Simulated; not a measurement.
Ca₂CuBr₂O₂, a strained cell with displaced atoms

```
Cu O Ca Br
1.0
     0.02287    3.86348   -0.08240
     3.69495    0.02287   -0.04394
     1.95678    2.12674   -9.16468
Cu O Ca Br
1 2 2 2
Direct
  0.95174 0.99461 0.01577
  0.52038 0.05482 0.98295
  0.93892 0.51453 0.00427
  0.46474 0.42710 0.14587
  0.60320 0.59920 0.81210
  0.14262 0.17395 0.64508
  0.80295 0.86784 0.35250
```

The numbers come from plane-wave PAW DFT: r2SCAN, collinear spin, 500 eV, 5×5×2 (shifted by 0, 0.5, 0 steps) k points, gaussian occupations (width 0.1175 eV). Nothing was relaxed.

The state carries no moments; the state need not be the lowest.

(1) What do density and ELF say about some of the short contacts?

(2) Where is the largest force?

(3) Is it stable against the elements?

(4) Metal or insulator?

(5) Give the Bader charges.

(6) Is the cell too large or too small?

Origin: a strained cell with displaced atoms, so it need not be a known compound. Caveats: an odd electron count with no moments left, so an order that this cell can't hold may lie lower; the k mesh is coarse if the cell is a metal; atoms or cell far from equilibrium.

Answers

(1) Cu–O at 1.77 Å: least valence density 1.01 e/Å³ and ELF 0.24 there. O–Ca at 1.98 Å: least valence density 0.69 e/Å³ and ELF 0.17 there. Br–Ca at 2.91 Å: least valence density 0.17 e/Å³ and ELF 0.10 there. Both are smooth PAW fields, read partly inside the augmentation spheres.

(2) The largest is on Ca4: 4.90 eV/Å, components (0.28, -3.08, -3.80). It makes 167° with the line to a nearest neighbour, O3 at 1.98 Å, pointing away from it.

(3) -1.93 eV an atom against the elements' usual phases (free molecules for gases, crystals otherwise, with no correction for O₂ or N₂), so it is bound against them; other compounds may still compete. Relaxing would lower it.

(4) It is a metal, with about 1.2 states/eV a cell as the mean within 0.25 eV of the Fermi level, mostly Cu d (50 %) and O p (32 %).

(5) Bader charges in e: Ca +1.52 to +1.57, Cu +0.98, Br -0.77, O -1.27. In the mean Ca gives up most and O takes most.

(6) The pressure is 6.6 GPa (compression positive), so with the atoms held at these fractions the cell would first expand; the forces are large, so a full relaxation may end otherwise. The principal stresses -0.1, 9.4, 10.4 GPa differ, so its shape would change too.

Run time: the run behind this (7 atoms in its input) took 3.2 min of wall time on one thread (processor not recorded). The program was a development build.
